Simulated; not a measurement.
# GeCl2: one candidate of a structure search

Where does this trial cell of GeCl2 go when cell and atoms are let free?

Method: DFT PBE+D3(BJ), scalar-relativistic, plane waves, PAW.

**1. The system as given**

Symmetry: P6_3/mmc, No. 194, hexagonal system. Conventional cell: a = 3.535 Å, b = 3.535 Å, c = 11.714 Å, α = 90.00°, β = 90.00°, γ = 120.00°. Ge (site symmetry -3m) has 6 Cl at 2.50 Å as nearest neighbours. Around Cl (site symmetry 3m) lie 3 Ge at 2.50 Å.

As a file:

```cif
data_structure
_symmetry_space_group_name_H-M 'P 1'
_symmetry_Int_Tables_number 1
_cell_length_a 3.5351
_cell_length_b 3.5351
_cell_length_c 11.7136
_cell_angle_alpha 90.000
_cell_angle_beta 90.000
_cell_angle_gamma 120.000
_cell_volume 126.77
loop_
_atom_site_label
_atom_site_type_symbol
_atom_site_fract_x
_atom_site_fract_y
_atom_site_fract_z
_atom_site_occupancy
Ge1 Ge 0.00000 0.00000 0.00000 1
Ge2 Ge 0.00000 0.00000 0.50000 1
Cl1 Cl 0.66667 0.33333 0.87678 1
Cl2 Cl 0.33333 0.66667 0.12322 1
Cl3 Cl 0.66667 0.33333 0.62322 1
Cl4 Cl 0.33333 0.66667 0.37678 1
```

The cell is invented: sheets of the FeCl2 type stacked in turn (P6_3/mmc, No. 194). Its size is a rough estimate.

**2. Probe: one point on a coarse mesh**

File input.yaml:

```yaml
crystal:
  lattice:
    - [3.53505284, 0.0, 0.0]
    - [-1.76752642, 3.06144557, 0.0]
    - [0.0, 0.0, 11.71355096]
  atoms:
    - { symbol: Ge, position: [0.0, 0.0, 0.0] }
    - { symbol: Ge, position: [0.0, 0.0, 0.5] }
    - { symbol: Cl, position: [0.66666667, 0.33333333, 0.87677624] }
    - { symbol: Cl, position: [0.33333333, 0.66666667, 0.12322376] }
    - { symbol: Cl, position: [0.66666667, 0.33333333, 0.62322376] }
    - { symbol: Cl, position: [0.33333333, 0.66666667, 0.37677624] }
basis:
  ecutwfc: 420
kpoints:
  mp_grid: { grid: [6, 6, 2] }
hamiltonian:
  xc: pbe
  dispersion: d3bj
scf:
  occupations: { method: gaussian, width: 0.1 }
  lower_state_search: "off"
output:
  forces: true
  stress: true
  eigenvalues: true
```

The run is started by

```console
> dft run input.yaml --threads 1 --pin off --max-ram 2048MiB --backend cpu --events-out ev --progress --plain --runs-dir out
```

Output, shortened:

```text
Warning: RAYON_NUM_THREADS=1 ignored (pool sized by the plan → 1); use --threads N
[...]
Pseudopotentials: kind: paw
Pseudopotential: Ge, paw, valence charge 14, recommended cutoff 420 eV (normal), Ge.paw
Pseudopotential: Cl, paw, valence charge 7, recommended cutoff 420 eV (normal), Cl.paw
Functional definition: PBE
[...]
Crystal: 6 atoms, lattice volume = 126.768 Å³
Basis set: ecut = 420 eV, 2457 PW (Γ), exchange–correlation on 48×48×160 points (8 copies of the dense FFT grid, shifted against one another)
Bands: 34, of which v1, the nominal top of the filled ones, is band 28 counted from 1 (27 counted from 0)
Symmetry: 24 space group operations
Space group: P63/mmc (ITA 194), of the structure as read, at distance tolerance 5.0e-5 Å
k-points: 14 of 72
[...]
SCF iter   1: F=—  HF=-12912.257220 eV  |F-HF|=—  |Δ(HF+E_count)|=         —  Δρ=2.22e-3  dr2=1.16e-2  ethr=1.77e-3  ⟨swp⟩=5.6  Hψ=1915  notcnv=0
[...]
SCF iter   6: F=-12912.252155 eV  HF=-12912.252155 eV  |F-HF|=4.82e-8  |Δ(HF+E_count)|=   1.19e-6  Δρ=7.28e-6  dr2=3.89e-8  ethr=1.79e-10  ⟨swp⟩=8.5  Hψ=2250  notcnv=0
[...]
SCF converged after 6 iterations
Free energy (F): -12912.252155 eV
[...]
E sigma→0 (E₀):  -12912.252155 eV
Fermi energy:    7.518367 eV
[...]
--- Forces (eV/Å), atoms counted from 1 ---
  atom   1  Ge     0.00000000     0.00000000     0.00000000
  atom   2  Ge     0.00000000    -0.00000000     0.00000000
  atom   3  Cl    -0.00000000     0.00000000    -1.05532986
  atom   4  Cl     0.00000000    -0.00000000     1.05532986
  atom   5  Cl    -0.00000000     0.00000000     1.05532986
  atom   6  Cl     0.00000000    -0.00000000    -1.05532986
[...]
--- Stress (GPa, compression-positive) ---
       14.751922       0.000000       0.000000
       -0.000000      14.751922       0.000000
        0.000000       0.000000      15.718077
  P = ⅓ Tr σ = 15.0740 GPa (150.740 kbar)
--- Band table (eV; the first three rows and the last of 14) ---
[...]
```

Run time: 2.9 s. Hardware: 1 thread of Arm Neoverse V2, shared host; peak memory 0.36 GiB.

Read-out: pressure 15.1 GPa, largest force 1.06 eV/Å, gap on this mesh 1.96 eV. A cheap, loose relaxation comes first.

**3. Coarse relaxation**

Changes to input.yaml since step 2:

```diff
@@ -26 +26,6 @@
   eigenvalues: true
+relax:
+  adjacent_minimum: "off"
+  f_tol: 0.04
+  max_steps: 70
+  cell: { stress_tol: 0.4 }
```

The run is started by

```console
> dft run input.yaml --threads 1 --pin off --max-ram 2048MiB --backend cpu --events-out ev --progress --plain --runs-dir out
```

Output:

```text
Warning: RAYON_NUM_THREADS=1 ignored (pool sized by the plan → 1); use --threads N
Engine: dft, aarch64-unknown-linux-gnu
[... 4 set-up lines as earlier in the session ...]
  parameter kappa = 0.804
  parameter beta = 0.06672455060314922
  exchange = pbe_x(kappa = kappa, mu = beta*pi^2/3)
  correlation = pbe_c(beta = beta)
Crystal: 6 atoms, lattice volume = 126.768 Å³
Basis set: ecut = 420 eV, 2457 PW (Γ), exchange–correlation on 48×48×160 points (8 copies of the dense FFT grid, shifted against one another)
Bands: 34, of which v1, the nominal top of the filled ones, is band 28 counted from 1 (27 counted from 0)
[... 2 set-up lines as earlier in the session ...]
k-points: 14 of 72
Non-local potential: Ge, projectors of the file, l = 0: 2, l = 1: 2, l = 2: 3, l = 3: 1
Non-local potential: Cl, projectors of the file, l = 0: 2, l = 1: 2, l = 2: 2
PAW form: soft (Blöchl's): semilocal exchange-correlation on the pseudo side does not see the compensation charge
PAW one-centre angular grid: Ge, 590 points (default); XC on 64 Gauss nodes
PAW one-centre angular grid: Cl, 110 points (default); XC on 64 Gauss nodes
Initial density: superposition of atomic densities (neutral atoms: chi_scale 0, normalization atom), corrected by the library's trained network
Initial wavefunctions: pseudopotential atomic-orbital guess
Functional: x = pbe(κ = 0.804, μ = 0.2195149727645171), c = pbe(β = 0.06672455060314922)
SCF iter   1: F=—  HF=-12912.257220 eV  |F-HF|=—  |Δ(HF+E_count)|=         —  Δρ=2.22e-3  dr2=1.16e-2  ethr=1.77e-3  ⟨swp⟩=5.6  Hψ=1915  notcnv=0
preconditioner: auto → Resta (q_TF=auto, 2.381 Å⁻¹)  ε∞=3.0  [insulator: Δε(μ)=1.952 eV  Ē_g=17.251 eV  σ=0.100 eV  W_gap=1.00  n_scr=38 (ndim 8)  ℏωp=24.7 eV  f_vac=0.094  D(μ)=0.00/eV (n_scr^D=0)  ε∞_Penn≈3.0]
SCF iter   2: F=—  HF=-12912.252334 eV  |F-HF|=—  |Δ(HF+E_count)|=   4.89e-3  Δρ=8.72e-4  dr2=8.97e-4  ethr=2.07e-5  ⟨swp⟩=2.0  Hψ=980  notcnv=0
SCF iter   3: F=—  HF=-12912.252204 eV  |F-HF|=—  |Δ(HF+E_count)|=   1.31e-4  Δρ=4.01e-4  dr2=2.10e-4  ethr=1.60e-6  ⟨swp⟩=2.2  Hψ=752  notcnv=0
SCF iter   4: F=—  HF=-12912.252243 eV  |F-HF|=—  |Δ(HF+E_count)|=   3.96e-5  Δρ=1.48e-4  dr2=2.46e-5  ethr=3.74e-7  ⟨swp⟩=2.6  Hψ=815  notcnv=0  defer=2
SCF iter   5: F=—  HF=-12912.252154 eV  |F-HF|=—  |Δ(HF+E_count)|=   8.96e-5  Δρ=2.61e-5  dr2=7.14e-7  ethr=4.39e-8  ⟨swp⟩=2.0  Hψ=705  notcnv=0  defer=2
SCF iter   6: F=-12912.252155 eV  HF=-12912.252155 eV  |F-HF|=4.76e-8  |Δ(HF+E_count)|=   1.20e-6  Δρ=7.26e-6  dr2=3.85e-8  ethr=1.79e-10  ⟨swp⟩=9.4  Hψ=2324  notcnv=0
SCF 1 converged in 6 iterations: F = -12912.252155 eV  dr2 = 3.85e-8
relax step   1: F+E_penalty+E_count = -12912.25215478 eV  Δ(F+E_penalty+E_count) = +0.000e0 eV  max|allowed force component| = 1.055e0 eV/Å  Δτ_max = 0.0000 Å  P = +15.074 GPa  Ω = 126.768 Å³  (6 SCF iters, dr2 threshold 1.00e-7 eV, accepted)
Crystal: 6 atoms, lattice volume = 145.307 Å³
Basis set: ecut = 420 eV, 2825 PW (Γ), exchange–correlation on 48×48×160 points (8 copies of the dense FFT grid, shifted against one another)
Initial density: handed on by an earlier stage of this run
Initial wavefunctions: those handed on with the density
iter 1 solved again at ethr=7.36e-4 eV; its pass at ethr=3.10e-3 eV (dr2=4.12e-1 eV) is discarded
SCF iter   1: F=—  HF=-12913.450244 eV  |F-HF|=—  |Δ(HF+E_count)|=         —  Δρ=8.21e-3  dr2=4.15e-1  ethr=7.36e-4  ⟨swp⟩=1.0  Hψ=2242  notcnv=0
preconditioner: auto → Resta (q_TF=auto, 2.327 Å⁻¹)  ε∞=2.9  [insulator: Δε(μ)=2.424 eV  Ē_g=16.561 eV  σ=0.100 eV  W_gap=1.00  n_scr=38 (ndim 8)  ℏωp=23.1 eV  f_vac=0.134  D(μ)=0.00/eV (n_scr^D=0)  ε∞_Penn≈2.9]
SCF iter   2: F=—  HF=-12913.342084 eV  |F-HF|=—  |Δ(HF+E_count)|=   1.08e-1  Δρ=3.51e-3  dr2=3.82e-2  ethr=7.36e-4  ⟨swp⟩=2.4  Hψ=694  notcnv=0
SCF iter   3: F=—  HF=-12913.330808 eV  |F-HF|=—  |Δ(HF+E_count)|=   1.13e-2  Δρ=1.45e-3  dr2=6.05e-3  ethr=6.83e-5  ⟨swp⟩=2.2  Hψ=975  notcnv=0
SCF iter   4: F=—  HF=-12913.329697 eV  |F-HF|=—  |Δ(HF+E_count)|=   1.11e-3  Δρ=4.95e-4  dr2=3.48e-4  ethr=1.08e-5  ⟨swp⟩=2.0  Hψ=847  notcnv=0
SCF iter   5: F=—  HF=-12913.329652 eV  |F-HF|=—  |Δ(HF+E_count)|=   4.50e-5  Δρ=1.95e-4  dr2=5.32e-5  ethr=6.21e-7  ⟨swp⟩=2.2  Hψ=831  notcnv=0
SCF iter   6: F=—  HF=-12913.329745 eV  |F-HF|=—  |Δ(HF+E_count)|=   9.32e-5  Δρ=3.30e-5  dr2=1.64e-6  ethr=9.51e-8  ⟨swp⟩=2.0  Hψ=674  notcnv=0
SCF iter   7: F=-12913.329750 eV  HF=-12913.329749 eV  |F-HF|=4.59e-7  |Δ(HF+E_count)|=   4.09e-6  Δρ=8.18e-6  dr2=1.10e-7  ethr=1.07e-9  ⟨swp⟩=8.1  Hψ=2051  notcnv=0
SCF 2 converged in 7 iterations: F = -12913.329750 eV  dr2 = 1.10e-7
relax step   2: F+E_penalty+E_count = -12913.32974977 eV  Δ(F+E_penalty+E_count) = -1.078e0 eV  max|allowed force component| = 1.757e-1 eV/Å  Δτ_max = 0.0064 Å  P = +4.833 GPa  Ω = 145.307 Å³  energy of the carried Pulay correction = -1.368e-3 eV  (7 SCF iters, dr2 threshold 6.00e-7 eV, accepted)
Crystal: 6 atoms, lattice volume = 162.107 Å³
Basis set: ecut = 420 eV, 3163 PW (Γ), exchange–correlation on 48×48×160 points (8 copies of the dense FFT grid, shifted against one another)
iter 1 solved again at ethr=4.02e-4 eV; its pass at ethr=3.10e-3 eV (dr2=2.25e-1 eV) is discarded
SCF iter   1: F=—  HF=-12913.636466 eV  |F-HF|=—  |Δ(HF+E_count)|=         —  Δρ=5.81e-3  dr2=2.26e-1  ethr=4.02e-4  ⟨swp⟩=1.0  Hψ=2253  notcnv=0
preconditioner: auto → Resta (q_TF=auto, 2.285 Å⁻¹)  ε∞=2.8  [insulator: Δε(μ)=2.560 eV  Ē_g=16.415 eV  σ=0.100 eV  W_gap=1.00  n_scr=38 (ndim 8)  ℏωp=21.8 eV  f_vac=0.177  D(μ)=0.00/eV (n_scr^D=0)  ε∞_Penn≈2.8]
SCF iter   2: F=—  HF=-12913.575419 eV  |F-HF|=—  |Δ(HF+E_count)|=   6.10e-2  Δρ=2.33e-3  dr2=2.06e-2  ethr=4.02e-4  ⟨swp⟩=2.0  Hψ=690  notcnv=0
SCF iter   3: F=—  HF=-12913.568890 eV  |F-HF|=—  |Δ(HF+E_count)|=   6.53e-3  Δρ=9.69e-4  dr2=3.38e-3  ethr=3.67e-5  ⟨swp⟩=2.6  Hψ=947  notcnv=0
SCF iter   4: F=—  HF=-12913.568054 eV  |F-HF|=—  |Δ(HF+E_count)|=   8.36e-4  Δρ=3.74e-4  dr2=2.58e-4  ethr=6.03e-6  ⟨swp⟩=2.0  Hψ=857  notcnv=0
SCF iter   5: F=—  HF=-12913.568004 eV  |F-HF|=—  |Δ(HF+E_count)|=   4.92e-5  Δρ=1.42e-4  dr2=3.64e-5  ethr=4.61e-7  ⟨swp⟩=2.4  Hψ=836  notcnv=0
SCF iter   6: F=—  HF=-12913.568042 eV  |F-HF|=—  |Δ(HF+E_count)|=   3.79e-5  Δρ=2.85e-5  dr2=1.43e-6  ethr=6.51e-8  ⟨swp⟩=2.0  Hψ=634  notcnv=0
SCF iter   7: F=-12913.568045 eV  HF=-12913.568045 eV  |F-HF|=2.89e-7  |Δ(HF+E_count)|=   2.67e-6  Δρ=6.52e-6  dr2=6.55e-8  ethr=1.07e-9  ⟨swp⟩=6.9  Hψ=1970  notcnv=0
SCF 3 converged in 7 iterations: F = -12913.568045 eV  dr2 = 6.55e-8
relax step   3: F+E_penalty+E_count = -12913.56804526 eV  Δ(F+E_penalty+E_count) = -2.383e-1 eV  max|allowed force component| = 2.072e-1 eV/Å  Δτ_max = 0.0932 Å  P = +1.576 GPa  Ω = 162.107 Å³  energy of the carried Pulay correction = -2.457e-3 eV  (7 SCF iters, dr2 threshold 6.00e-7 eV, accepted)
[... 11 lines left out ...]
relax step   4: F+E_penalty+E_count = -12913.59467743 eV  Δ(F+E_penalty+E_count) = -2.663e-2 eV  max|allowed force component| = 1.432e-2 eV/Å  Δτ_max = 0.0103 Å  P = +0.055 GPa  Ω = 167.163 Å³  energy of the carried Pulay correction = -2.761e-3 eV  (6 SCF iters, dr2 threshold 6.00e-7 eV, accepted)
[... 12 lines left out ...]
relax step   5: F+E_penalty+E_count = -12913.61433254 eV  Δ(F+E_penalty+E_count) = -1.966e-2 eV  max|allowed force component| = 1.389e-2 eV/Å  Δτ_max = 0.0000 Å  P = +0.309 GPa  Ω = 167.163 Å³  stress off target by 5.85e-1 GPa  SCF on the basis re-selected at this cell (its energy is not comparable with the rows above)  (7 SCF iters)
[... 12 lines left out ...]
relax step   6: F+E_penalty+E_count = -12913.62069604 eV  Δ(F+E_penalty+E_count) = -6.364e-3 eV  max|allowed force component| = 4.414e-3 eV/Å  Δτ_max = 0.0178 Å  P = +0.139 GPa  Ω = 169.989 Å³  energy of the carried Pulay correction = -1.634e-4 eV  (6 SCF iters, dr2 threshold 6.00e-7 eV, accepted)
[... 13 lines left out ...]
relax step   7: F+E_penalty+E_count = -12913.62278946 eV  Δ(F+E_penalty+E_count) = -2.093e-3 eV  max|allowed force component| = 4.933e-3 eV/Å  Δτ_max = 0.0114 Å  P = +0.022 GPa  Ω = 172.039 Å³  energy of the carried Pulay correction = -3.068e-4 eV  (7 SCF iters, accepted)
iter 1 solved again at ethr=4.02e-7 eV; its pass at ethr=3.10e-3 eV (dr2=2.25e-4 eV) is discarded
SCF iter   1: F=—  HF=-12913.606107 eV  |F-HF|=—  |Δ(HF+E_count)|=         —  Δρ=5.63e-4  dr2=2.84e-5  ethr=4.02e-7  ⟨swp⟩=3.1  Hψ=3066  notcnv=0
preconditioner: auto → Resta (q_TF=auto, 2.263 Å⁻¹)  ε∞=4.1  [insulator: Δε(μ)=2.542 eV  Ē_g=9.662 eV  σ=0.100 eV  W_gap=1.00  n_scr=38 (ndim 8)  ℏωp=17.0 eV  f_vac=0.187  D(μ)=0.00/eV (n_scr^D=0)  ε∞_Penn≈4.1]
SCF iter   2: F=—  HF=-12913.616448 eV  |F-HF|=—  |Δ(HF+E_count)|=   1.03e-2  Δρ=2.83e-4  dr2=3.33e-6  ethr=5.08e-8  ⟨swp⟩=3.0  Hψ=885  notcnv=0
SCF iter   3: F=—  HF=-12913.621785 eV  |F-HF|=—  |Δ(HF+E_count)|=   5.34e-3  Δρ=1.09e-4  dr2=1.29e-6  ethr=5.95e-9  ⟨swp⟩=3.0  Hψ=889  notcnv=0
SCF iter   4: F=—  HF=-12913.622998 eV  |F-HF|=—  |Δ(HF+E_count)|=   1.21e-3  Δρ=2.20e-5  dr2=3.84e-7  ethr=2.30e-9  ⟨swp⟩=2.9  Hψ=819  notcnv=0
SCF iter   5: F=—  HF=-12913.623049 eV  |F-HF|=—  |Δ(HF+E_count)|=   5.03e-5  Δρ=4.11e-6  dr2=9.76e-8  ethr=6.85e-10  ⟨swp⟩=2.4  Hψ=762  notcnv=0
SCF iter   6: F=—  HF=-12913.623049 eV  |F-HF|=—  |Δ(HF+E_count)|=   5.21e-7  Δρ=1.96e-6  dr2=3.11e-8  ethr=1.74e-10  ⟨swp⟩=2.1  Hψ=622  notcnv=0
SCF iter   7: F=—  HF=-12913.623049 eV  |F-HF|=—  |Δ(HF+E_count)|=   6.26e-9  Δρ=1.18e-6  dr2=1.00e-8  ethr=5.55e-11  ⟨swp⟩=2.2  Hψ=630  notcnv=0
SCF iter   8: F=-12913.623049 eV  HF=-12913.623049 eV  |F-HF|=2.78e-10  |Δ(HF+E_count)|=   3.38e-9  Δρ=1.94e-7  dr2=1.31e-10  ethr=6.86e-12  ⟨swp⟩=4.2  Hψ=1452  notcnv=0
WARN: dispersion: an atom stands within reach of a switch of its C6 between two reference coordination numbers of its element: through that C6 alone, e_disp changes by 0.025 eV or more while the distances to its neighbours run over a stretch of 0.05 Å that contains this geometry (sites counted from 0 in the run's list of atoms or, in a supercell that it derives, in that cell's: here a list of 6) — site 0 (Ge): coordination number 3.833 (about 3.38 to 4.28 with every neighbour 0.05 Å farther or nearer), switch near 3.408 between the references 3.897 (weight 0.97) and 2.919 (weight 0.03), e_disp changing by some 0.03 eV; site 1 (Ge): coordination number 3.833 (about 3.38 to 4.28 with every neighbour 0.05 Å farther or nearer), switch near 3.408 between the references 3.897 (weight 0.97) and 2.919 (weight 0.03), e_disp changing by some 0.03 eV; some 0.05 eV in sum. This is how the published method behaves, and the energy and the forces stay consistent. Where you compare this geometry's total energy with another's, compare their components.e_disp too, and, where the geometries are yours to choose, keep both on one side of the switch, which a site's coordination number tells: a relaxation that ends in reach of it can search the other side under relax.adjacent_minimum: search, except where no move that the cell, the constraints and the symmetry allow carries the atom there
SCF 8 converged in 8 iterations: F = -12913.623049 eV  dr2 = 1.31e-10
relax step   8: F+E_penalty+E_count = -12913.62304904 eV  Δ(F+E_penalty+E_count) = -2.596e-4 eV  max|allowed force component| = 4.913e-3 eV/Å  Δτ_max = 0.0000 Å  P = +0.019 GPa  Ω = 172.039 Å³  stress off target by 1.09e-1 GPa  SCF on the basis re-selected at this cell (its energy is not comparable with the rows above)  (8 SCF iters)
basis re-selected at this cell: Δ(F+E_penalty+E_count) = -2.596e-4 eV, ΔP = -0.003 GPa vs the last step (what re-selecting the basis moved, of the pressure what is left beyond the Pulay correction that the steps carried, after the strain that the cell walked since its last selection, with what the two solves' SCF thresholds leave and, on support functions, any second-order correction that the steps lacked; it is no measure of the basis error at this ecutwfc). This SCF's stress stands 1.09e-1 GPa from its target on what of the cell is left free (relax.cell.stress_tol is 4.00e-1 GPa) and its largest allowed force component is 4.91e-3 eV/Å (relax.f_tol is 4.00e-2 eV/Å): within both
SCF converged after 8 iterations
Free energy (F): -12913.623049 eV
Harris-Foulkes:  -12913.623049 eV  (|F-HF|=2.78e-10)
Internal energy: -12913.623049 eV  (E = F + TS)
E sigma→0 (E₀):  -12913.623049 eV
Fermi energy:    3.404754 eV
--- Per-component energies (eV) ---
  E_band       = -551.182500
  E_kinetic    = 857.701714
  E_local      = -7563.513827  (includes V_loc(G=0)·N_el)
  E_nonlocal   = 936.511399
  E_hartree    = 3206.466092
  E_xc         = -577.204294
  E_vxc        = -613.092488  (∫ρ·V_xc dr)
  E_paw        = -6659.549712  (= ΣΔE_a)
  E_vpaw       = -581.722786  (= ΣTr[D̂ρ^β])
  E_aug_tail   = 0.001002  (compensation charges beyond the density's cutoff)
  E_ewald      = -3112.958813
  E_disp       = -1.076609  (pairwise vdW)
  E_smearing   = -0.000000  (= −TS)
  E_closure    = -0.000000  (closes the sum)
  Σ components = -12913.623049   (vs F -12913.623049, Δ=0.00e0)
--- Forces (eV/Å), atoms counted from 1 ---
  atom   1  Ge     0.00000000    -0.00000000     0.00000000
  atom   2  Ge     0.00000000    -0.00000000     0.00000000
  atom   3  Cl    -0.00000000     0.00000000    -0.00491298
  atom   4  Cl     0.00000000    -0.00000000     0.00491298
  atom   5  Cl     0.00000000     0.00000000     0.00491298
  atom   6  Cl     0.00000000    -0.00000000    -0.00491298
  max |Σ_I F_I| component: 9.25e-17 eV/Å
--- Stress (GPa, compression-positive) ---
       -0.026537       0.000000       0.000000
       -0.000000      -0.026537       0.000000
        0.000000       0.000000       0.108689
  P = ⅓ Tr σ = 0.0185 GPa (0.185 kbar)
--- Band table (eV; the first three rows and the last of 14) ---
  k-point 0: bands = ["-21.7740", "-21.7740", "-21.7713", "-21.7713", "-21.7713", "-21.7713", "-21.7689", "-21.7689", "-21.7689", "-21.7689", "-12.6162", "-12.5537", "-11.9832", "-11.8988", "-4.4255", "-4.2531", "-0.0947", "0.2378", "0.2378", "0.2918", "0.2918", "0.3237", "0.3237", "0.3816", "0.3816", "0.6767", "1.1760", "1.8108", "4.6770", "4.8237", "6.1437", "6.1437", "6.1862", "6.1862"]
  k-point 1: bands = ["-21.7740", "-21.7740", "-21.7713", "-21.7713", "-21.7713", "-21.7713", "-21.7689", "-21.7689", "-21.7689", "-21.7689", "-12.5869", "-12.5869", "-11.9391", "-11.9391", "-4.3417", "-4.3417", "0.2040", "0.2040", "0.2567", "0.2567", "0.2567", "0.2567", "0.3607", "0.3607", "0.3607", "0.3607", "1.5819", "1.5819", "4.7502", "4.7502", "6.1648", "6.1648", "6.1648", "6.1648"]
  k-point 2: bands = ["-21.7736", "-21.7736", "-21.7725", "-21.7725", "-21.7707", "-21.7707", "-21.7693", "-21.7693", "-21.7681", "-21.7681", "-12.4870", "-12.4237", "-11.9265", "-11.8440", "-4.5244", "-4.3997", "-0.7542", "-0.5523", "-0.1651", "-0.1457", "-0.0953", "-0.0387", "0.0417", "0.4279", "0.4935", "0.6770", "1.7528", "2.0728", "5.2873", "5.4482", "6.0230", "6.2720", "6.3884", "6.4434"]
  k-point 13: bands = ["-21.7748", "-21.7748", "-21.7748", "-21.7748", "-21.7697", "-21.7697", "-21.7667", "-21.7667", "-21.7667", "-21.7667", "-11.8440", "-11.8440", "-11.7728", "-11.7728", "-5.0981", "-5.0981", "-1.6129", "-1.6129", "-1.5276", "-1.5276", "-1.1232", "-1.1232", "0.0842", "0.0842", "0.4298", "0.4298", "2.0523", "2.0523", "6.6424", "6.6424", "6.7229", "6.7229", "7.1602", "7.1602"]
--- Relaxed structure (6 steps of the walk, 6 accepted, 2 SCFs on fresh bases) ---
  F+E_penalty+E_count = -12913.62304904 eV   max|allowed force component| = 4.913e-3 eV/Å   (the final SCF, on the basis selected at the relaxed cell)
  cell:  # Å, volume = 172.0386 Å³
    - [3.886029342421054, 2.2588192021633086e-34, 0.0]
    - [-1.943014671210527, 3.3654001303883696, 0.0]
    - [0.0, 0.0, 13.154764211694564]
  atoms:
    - { symbol: Ge, position: [3.570948999391053e-34, 1.416766894786635e-33, -1.2341286613972593e-19] }
    - { symbol: Ge, position: [5.21276075899986e-34, 5.805991992511371e-34, 0.5] }
    - { symbol: Cl, position: [0.6666666666666666, 0.3333333333333333, 0.8868941427062165] }
    - { symbol: Cl, position: [0.3333333333333333, 0.6666666666666666, 0.11310585729378332] }
    - { symbol: Cl, position: [0.6666666666666666, 0.3333333333333333, 0.6131058572937833] }
    - { symbol: Cl, position: [0.3333333333333333, 0.6666666666666666, 0.3868941427062167] }
```

It took 29 s on 1 thread of Arm Neoverse V2, shared host; peak memory 0.42 GiB.

Step by step:

```csv
step,energy from step 1 (eV/cell),largest force component (eV/Å),pressure (GPa),volume (Å³)
1,0.0000,1.0553,15.07,126.77
2,-1.0776,0.1757,4.83,145.31
3,-1.3159,0.2072,1.58,162.11
4,-1.3425,0.0143,0.05,167.16
5,-1.3622,0.0139,0.31,167.16
6,-1.3685,0.0044,0.14,169.99
7,-1.3706,0.0049,0.02,172.04
8,-1.3709,0.0049,0.02,172.04
```

Step 1 is the start. Steps 5, 8 each repeat the geometry before them on a plane-wave basis chosen anew, so the energy can jump there without any move.

|  | before | after | change |
| --- | --- | --- | --- |
| a (Å) | 3.535 | 3.886 | +9.9 % |
| b (Å) | 3.535 | 3.886 | +9.9 % |
| c (Å) | 11.714 | 13.155 | +12.3 % |
| volume (Å³/atom) | 21.13 | 28.67 | +35.7 % |
| shortest distance (Å) | 2.500 | 2.692 | +7.7 % |
| space group (0.01 Å) | P6_3/mmc | P6_3/mmc | same |

The run keeps the 24 symmetry operations of the start, so it could not have lowered the symmetry.

[end of part 1 of 2]
